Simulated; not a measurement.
## Zn started on an Al site next to Zn started on an Al site in wurtzite AlN, 96 atoms, charge 0

All numbers come from an electronic-structure code (PAW, plane waves, no spin–orbit coupling) at the single k point (¼, ¼, ¼) without its symmetry partners. The atoms were relaxed with PBEsol in a fixed cell; other functionals are single points on those atoms unless said otherwise. The valence top and gap of the host come from its small cell on a dense mesh, with the band extrema sought between the mesh points, lined up by the mean potential, PBEsol gap 4.09 eV, r²SCAN gap 4.82 eV.

Cell: a = 9.341 Å, b = 10.787 Å, c = 9.967 Å, α = 90.00°, β = 90.00°, γ = 90.00°.

Nearest atoms after relaxation, from the placed atom (for vacancies from the middle of the vacant sites): N at 1.97 Å, N at 1.97 Å, N at 2.00 Å, N at 2.02 Å, Zn at 3.06 Å, Al at 3.07 Å, Al at 3.07 Å, Al at 3.08 Å.

Chemical potentials μ are those of reference phases of the elements at zero temperature by the same functional (the usual solids, diamond for C, grey Sn, and the molecules H2, N2, O2, F2, Cl2, Br2 and S8).

```csv
functional,E(defect) − E(host) − Σ nμ + q·E_VBM (eV),monopole (eV),alignment (eV),formation energy at E_F = VBM (eV),moment (μB),"wall time, shared host"
PBEsol,9.08,0.00,0.00,9.08,2.0,66 s on NVIDIA H100 (relaxation)
r²SCAN,9.61,0.00,0.00,9.61,2.0,42 s on NVIDIA H100
```

r²SCAN one-electron levels near the gap (the ten most localised at most), from the host's valence top:

```csv
level (eV),spin,filling,atoms sharing it,element of the atom with most weight
-0.30,up,1.00,44.2,spread
-0.29,down,1.00,37.0,spread
-0.14,up,1.00,21.4,N
-0.09,down,1.00,23.2,N
-0.07,up,1.00,23.7,N
-0.04,down,1.00,19.2,N
0.00,up,1.00,21.3,N
0.12,down,1.00,19.9,N
0.24,down,0.00,16.3,N
0.63,down,0.00,7.4,N
```

The charge may sit partly in a band of the host, at the cell's one k point and not at the band edge; then the formation energy is too high and the charge correction doesn't apply as it stands.

PBEsol tends to spread a hole over several anions where a hybrid would trap it on one, and single points on PBEsol atoms lack that distortion.

All elements are taken at their own reference at once; growth conditions shift these energies, within the limits that competing phases set.

One k point and a cell of this size can leave errors of several tenths of an eV in such numbers.
